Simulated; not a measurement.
BaTe: the change of phonon entropy and phonon heat capacity with temperature

Plane-wave density functional theory, PAW datasets, Gaussian smearing 0.05 eV: harmonic lattice thermodynamics at fixed volume from displacements in the supercell given; kB is Boltzmann's constant. The results are calculated, by an electronic-structure code.

Structure of every row (space group Pm-3m, No. 221):
```
BaTe
1.0
      4.1612     0.0000     0.0000
      0.0000     4.1612     0.0000
      0.0000     0.0000     4.1612
Ba Te
1 1
Direct
  0.00000 0.00000 0.00000
  0.50000 0.50000 0.50000
```

Settings of every row: paw set soft_2; functional PBEsol; spin treatment none; moment partition spheres; spin axis none; wave cutoff 420 eV; SCF start atoms; lower state search light; symmetry use detected; k mesh of unit cell 6x6x6; supercell 2x2x2.

Atom first moment, atom hubbard u: 0 on all atoms.

Limits: no spin-orbit coupling, which can matter with elements this heavy; the cell comes from a prototype or a list of computed structures and needn't be the stable phase.

```
row  temperature (K)  phonon entropy (kB per atom)  phonon heat capacity (kB per atom)  phonon free energy (meV per atom)
  1              200                         5.308                               2.931                             -38.59
  2              300                         6.505                               2.969                             -89.82
  3              400                         7.361                               2.982                            -149.74
  4              500                         8.028                               2.988                            -216.15
  5              600                             ?                                   ?                                  ?
  6              700                         9.034                               2.994                            -363.66
  7              800                         9.434                               2.995                            -443.27
  8              900                         9.787                               2.996                            -526.12
  9             1000                        10.103                               2.997                            -611.84
```

Question: what phonon entropy and phonon heat capacity should row 5 give?

Worked fit of phonon entropy. Entropy rises as the heat capacity times the change of ln T, so take t = ln(T / 300 K). The shown rows have t = -0.4055, 0, 0.2877, 0.5108, 0.8473, 0.9808, 1.0986, 1.204. Least squares give phonon entropy = 6.5069 + 2.96632 × t + 0.01776 × t² kB per atom; a straight line predicts inner rows, each left out in turn, worse (root mean square 0.0043 against 0.0015 kB per atom). The rows lie off it by 0.001, -0.002, -0.001, 0.001, 0.001, 0.001, 0.000, -0.001. The slope at t = 0, 2.97 kB per atom, estimates the heat capacity at 300 K. The withheld row has t = 0.6931, so the fit gives 6.5069 + 2.96632 × (0.6931) + 0.01776 × (0.6931)² = 8.571 kB per atom.

The calculation gave 8.573 kB per atom. The fit lies 0.002 kB per atom (0.042 % of the column's range) below it; its largest miss of a shown row is 0.002 kB per atom.

Worked fit of phonon heat capacity. At high temperature a harmonic heat capacity falls short of its limit by a term in 1/T², so take t = (100 K / T)². The shown rows have t = 0.25, 0.11111, 0.0625, 0.04, 0.02041, 0.01562, 0.01235, 0.01. Their means are 0.065249 and 2.9815 kB per atom; the sums about the means are S_tt = 0.04721 and S_ty = -0.01292, whose ratio is the slope. Least squares give phonon heat capacity = 2.9994 − 0.2738 × t kB per atom. All shown rows lie on it to the printed digit. The constant, 2.9994 kB per atom, is to be held against the harmonic limit of 3 k_B an atom. The withheld row has t = 0.02778, so the fit gives 2.9994 − 0.2738 × (0.02778) = 2.992 kB per atom.

The calculation gave 2.992 kB per atom. The fit meets it to the printed digit.

The other values of row 5: phonon free energy -287.75 meV per atom.

Timing: the PBEsol phonon run behind this took 61 s on 4 threads of Intel Xeon Platinum 8488C (Sapphire Rapids), with a peak memory of 2.2 GiB. Command: `dft run input.yaml --threads 4 --pin off --max-ram 8192MiB --backend cpu --events-out ev --progress --plain --runs-dir out`. The host was shared, so the time is rough. The program was a development build.
